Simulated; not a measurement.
A run on AlGa₂P₃ as one 6-atom ordering (Imm2) on the zincblende lattice left the output below. The geometry is the r2SCAN minimum.

Structure:
```xyz
6
Lattice="-1.9311 5.7929 2.7301 1.9311 -5.7929 2.7301 1.9311 5.7929 -2.7301" Properties=species:S:1:pos:R:3 pbc="T T T"
Al    0.0000    0.0000   -0.0024
P     0.0000    5.7929    1.3631
Ga    0.0000    7.7267    0.0008
P     0.0000    1.9322    1.3664
Ga    0.0000    3.8591    0.0008
P     1.9311    3.8607   -1.3636
```

Abridged output:
```
Pseudopotential: Al, paw, valence charge 3, recommended cutoff 500 eV (meta_gga)
Pseudopotential: P, paw, valence charge 5, recommended cutoff 500 eV (meta_gga)
Pseudopotential: Ga, paw, valence charge 13, recommended cutoff 500 eV (meta_gga)
Functional definition: r2SCAN
Crystal: 6 atoms, lattice volume = 122.163 Å³
Basis set: ecut = 500 eV, 3099 PW (Γ)
Bands: 28, of which v1, the nominal top of the filled ones, is band 22 counted from 1 (21 counted from 0)
Symmetry: 4 space group operations
k-points: 112 of 216 (irreducible under 1 space group operation, time reversal used)
SCF 1 converged in 9 iterations: F = -10402.012027 eV  dr2 = 4.89e-11
SCF 1 converged in 4 iterations: F = -10401.976772 eV  dr2 = 7.00e-8
SCF converged after 9 iterations
Free energy (F): -10402.012027 eV
Fermi energy:    6.174270 eV
--- Per-component energies (eV) ---
  E_band       = -145.161727
  E_kinetic    = 464.831242
  E_local      = -4909.400131
  E_nonlocal   = 964.506832
  E_hartree    = 2271.457744
  E_xc         = -337.511851
  E_vxc        = -346.144024
  E_paw        = -6209.059636
  E_vpaw       = -877.957441
  E_vtau       = 16.086649
  E_ewald      = -2645.197376
  E_core_change = -1.638774
--- Dielectric response (ions clamped): 3 representative field directions + reference, inside a basis on a mesh of 960 k-points ---
  ε∞ (high-frequency dielectric tensor):
        8.662069     0.000000     0.000000
        0.000000     8.626247     0.000000
        0.000000     0.000000     8.630151
  Born effective charges Z* (e; rows j = field, columns β = displacement):
    site 0:
         2.11546    0.00000    0.00000
         0.00000    2.18077    0.00000
         0.00000    0.00000    2.27422
    site 1:
        -2.19242    0.00000    0.00000
         0.00000   -2.18127    0.00000
         0.00000    0.00000   -2.30705
    site 2:
         2.21108    0.00000    0.00000
         0.00000    2.19584   -0.12445
         0.00000    0.11381    2.15675
    site 3:
        -2.17260    0.00000    0.00000
         0.00000   -2.19559   -0.06133
         0.00000   -0.08553   -2.14034
    site 4:
         2.21108    0.00000    0.00000
         0.00000    2.19584    0.12445
         0.00000   -0.11381    2.15675
    site 5:
        -2.17260    0.00000    0.00000
         0.00000   -2.19559    0.06133
         0.00000    0.08553   -2.14034
  ε∞ is read to err by 3.2e-2, Z* by 1.6e-2 e
```

Q: Write the input file that gave this output.

A:
```yaml
crystal:
  # lattice and atoms as above
kpoints:
  mp_grid: { grid: [6, 6, 6] }
hamiltonian:
  xc: r2scan
scf:
  occupations: { method: fixed }
dielectric: {}
```
A response with clamped ions alone is the dielectric block. The term E_vtau belongs to a meta-GGA, which reads the kinetic-energy density. This is the file that was run; thresholds and some counts can't be read off the log exactly.

It took 3.2 min on 1 × NVIDIA H100 80GB HBM3 with 2 threads of AMD EPYC 7R13 Processor (Zen 3) (shared host); peak host memory 9.3 GiB.

(Calculated; spin-unpolarised; the phase may be known or hypothetical.)

For a response run the program warns that the ground state's bands aren't all converged, so ε∞ carries an extra error.
